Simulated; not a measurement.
# La2MoO6: the cost of one run

Method: DFT PBE, scalar-relativistic, plane waves, PAW.

4 further runs of the same task are left out: 4 set aside as unsound or not needed.

### Step 1. Starting point

The cell holds 27 atoms (BiLa6Mo2O18): a = 6.105 Å, b = 8.679 Å, c = 9.653 Å, α = 83.61°, β = 71.57°, γ = 69.41°.

The coordinates of this cell stand in the input of its own run.

The host was relaxed before at PBE: a = 4.317 Å, b = 4.317 Å, c = 16.249 Å, α = 90.00°, β = 90.00°, γ = 90.00° (conventional cell), 16.823 Å³/atom.

Places, in fractions of the supercell: Bi in place of Mo at (0.500, 0.000, 0.000). The start keeps the symmetry of the ideal site.

### Step 2. Band edges of the host over the zone

Input file input.yaml:

```yaml
crystal:
  lattice:
    - [-2.1585029003, 2.1585029003, 8.124341539]
    - [2.1585029003, -2.1585029003, 8.124341539]
    - [2.1585029003, 2.1585029003, -8.124341539]
  atoms:
    - { symbol: La, position: [0.1801148556, 0.1801148556, 0.0] }
    - { symbol: La, position: [0.8198851444, 0.8198851444, 0.0] }
    - { symbol: Mo, position: [0.5, 0.5, 0.0] }
    - { symbol: O, position: [0.3359793722, 0.3359793722, 0.5387779094] }
    - { symbol: O, position: [0.6640206278, 0.2027985372, 0.0] }
    - { symbol: O, position: [0.7972014628, 0.7972014628, 0.4612220906] }
    - { symbol: O, position: [0.2027985372, 0.6640206278, 0.0] }
    - { symbol: O, position: [0.75, 0.25, 0.5] }
    - { symbol: O, position: [0.25, 0.75, 0.5] }
basis:
  ecutwfc: 420
  xc_grid: 2
kpoints:
  mp_grid: { grid: [8, 8, 8] }
  band_path: { path: [VBM, CBM], npoints: 2 }
hamiltonian:
  xc: pbe
scf:
  occupations: { method: gaussian, width: 0.02 }
output:
  forces: true
  stress: true
  eigenvalues: true
```

Started as:

```sh
$ dft run input.yaml --threads 8 --pin off --max-ram 14336MiB --backend cpu --events-out ev --progress --plain --runs-dir out
```

What time and memory should one allow on 8 threads of Arm Neoverse V1, shared host?

About 21 s, with a peak of 0.76 GiB.
